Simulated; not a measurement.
**MgGeP2: a single-point run**

Wanted: a converged single-point run for MgGeP2, and a check of what comes out. The structure is shown as the input types it. The cell is built on a prototype (ordering on zincblende) and needn't be the phase found in nature.

Program: an electronic-structure code. Level of theory: density functional or hybrid calculation with the settings of its input, plane waves (as first typed). These are calculated values, not measurements.

**1. The starting structure**

It takes space group P-4m2 (No. 115, tetragonal). The conventional cell has a = 3.852 Å, b = 3.852 Å, c = 5.921 Å, α = 90.00°, β = 90.00°, γ = 90.00°. Mg (site symmetry -4m2) has 4 P at 2.50 Å as nearest neighbours. P (site symmetry 2mm) is surrounded by 2 Ge at 2.36 Å and 2 Mg at 2.50 Å. Ge (site symmetry -4m2) is surrounded by 4 P at 2.36 Å.

Coordinates:

```cif
data_structure
_symmetry_space_group_name_H-M 'P 1'
_symmetry_Int_Tables_number 1
_cell_length_a 3.8519
_cell_length_b 3.8519
_cell_length_c 5.9210
_cell_angle_alpha 90.000
_cell_angle_beta 90.000
_cell_angle_gamma 90.000
_cell_volume 87.85
loop_
_atom_site_label
_atom_site_type_symbol
_atom_site_fract_x
_atom_site_fract_y
_atom_site_fract_z
_atom_site_occupancy
Mg1 Mg 0.00000 0.00000 0.00000 1
P1 P 0.00000 0.50000 0.26930 1
Ge1 Ge 0.50000 0.50000 0.50000 1
P2 P 0.50000 0.00000 0.73070 1
```

**2. The run**

The input, input.yaml:

```yaml
crystal:
  lattice:
    - [3.8519258803, 0.0, 0.0]
    - [0.0, 3.8519258803, 0.0]
    - [0.0, 0.0, 5.9209790409]
  atoms:
    - { symbol: Mg, position: [0.0, 0.0, 0.0] }
    - { symbol: P, position: [0.0, 0.5, 0.2693023784] }
    - { symbol: Ge, position: [0.5, 0.5, 0.5] }
    - { symbol: P, position: [0.5, 0.0, 0.7306976216] }
kpoints:
  mp_grid: { grid: [1, 1, 1] }
hamiltonian:
  xc: r2scan
scf:
  occupations: { method: fixed }
  n_extra_bands: 5
output:
  forces: true
  stress: true
  eigenvalues: true
```

Command:

```
$ dft run input.yaml --threads 4 --pin off --max-ram 3686MiB --backend cpu --events-out ev --progress --plain --runs-dir out
```

Q: Will this input give a usable result? If not, why, and what should change?

The run converged and reported no error. It gives a pressure of 15 GPa, which is large; a structure far from rest gives such values too, whatever the setting.

In the input, kpoints.mp_grid.grid is [1, 1, 1]. The zone is sampled at a single point, which suits only large cells or molecules.

The test: set kpoints.mp_grid.grid to [4, 4, 4].

Time and hardware: of two timed runs behind this (inputs of 4 atoms), the shorter took 1.5 s of wall time and the longer 2.9 s, on 4 threads of AMD EPYC 7R43 (Zen 3). For example: r2SCAN single point, 2.9 s. The hosts were shared, and the program was a development build.
